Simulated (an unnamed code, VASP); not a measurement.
SrTe in VASP and in the unnamed code

The input POSCAR:

```
SrTe
1.0
    0.0000000000      3.3527582052      3.3527582052
    3.4496529174      0.0000000000      3.3527582052
    3.4496529174      3.3527582052      0.0000000000
Sr Te
1 1
Direct
    0.0000000000      0.0000000000      0.0000000000
    0.5000000000      0.5000000000      0.5000000000
```

The input INCAR.step1:

```
  ALGO = Normal
  EDIFF = 1E-5
  ENCUT = 520
  GGA = PE
  ISIF = 2
  ISMEAR = 0
  LASPH = True
  LCHARG = False
  LREAL = False
  LWAVE = True
  NBANDS = 15
  NELM = 100
  PREC = Accurate
  SIGMA = 0.01
```

The input INCAR.step2:

```
  ALGO = Normal
  EDIFF = 1E-7
  ENCUT = 520
  GGA = PE
  HFSCREEN = 0.2079
  ISIF = 2
  ISMEAR = 0
  ISTART = 1
  LASPH = True
  LCHARG = False
  LHFCALC = True
  LREAL = False
  LWAVE = False
  NBANDS = 15
  NELM = 100
  PREC = Accurate
  PRECFOCK = Normal
  SIGMA = 0.01
```

Contents of KPOINTS:

```
k-points
0
Gamma
  4 4 4
```

Input for the unnamed code:

```yaml
crystal:
  lattice:
    - [0.0, 3.3527582052, 3.3527582052]
    - [3.4496529174, 0.0, 3.3527582052]
    - [3.4496529174, 3.3527582052, 0.0]
  atoms:
    - { symbol: Sr, position: [0.0, 0.0, 0.0] }
    - { symbol: Te, position: [0.5, 0.5, 0.5] }
kpoints:
  mp_grid: { grid: [4, 4, 4] }
  band_path:
    path:
      - [0.0, 0.0, 0.0]
      - [0.5, 0.0, 0.5]
      - [0.625, 0.25, 0.625]
      - [0.375, 0.375, 0.75]
      - [0.5, 0.5, 0.5]
      - [0.5, 0.25, 0.75]
    npoints: 1
hamiltonian:
  xc: hse06
scf:
  occupations: { method: fixed }
  n_extra_bands: 4
output:
  forces: true
  stress: true
  eigenvalues: true
```

Change from the starting cell: uniaxial_x strain +2.9%.

Alike in both runs: task single point; functional HSE06; k mesh 4 × 4 × 4; no spin polarisation.

```csv
,VASP,unnamed code
version,VASP 6.6.1,unnamed code
potentials or method,"VASP PAW PBE potentials, release 64 (Sr_sv, Te)","plane waves, PAW"
plane-wave cutoff (eV),520,420
occupations,"gaussian, width 0.01 eV",fixed
valence electrons in the cell,16,26
```

The unnamed code gave:

* gap on the k mesh at the Fermi level (eV): 2.56
* pressure (GPa): -0.9
* largest component of the traceless stress (GPa): 1.04

Task: What did VASP give for the same quantities?

Result: gap on the k mesh at the Fermi level (eV): 2.56; pressure (GPa): -1.0; largest component of the traceless stress (GPa): 1.05.

The two sets of potentials don't hold the same shells in valence. The unnamed code warned: «stress_exchange_threshold_loose».

Caveats: the PAW data sets were made with another functional, which shifts forces and pressure a little (VASP); spin-orbit coupling is left out, which moves the levels of the heavy elements. A k mesh can miss the band edges.

Run times:

- unnamed code: 72 s of wall time on 4 threads (processor not recorded), started by `dft run input.yaml --threads 4 --pin off --max-ram 3686MiB --backend cpu --events-out ev --progress --plain --runs-dir out`.

Each time is that of a single run on a shared host, so it is rough. A run may also have computed things that aren't shown. The unnamed code was a development build.
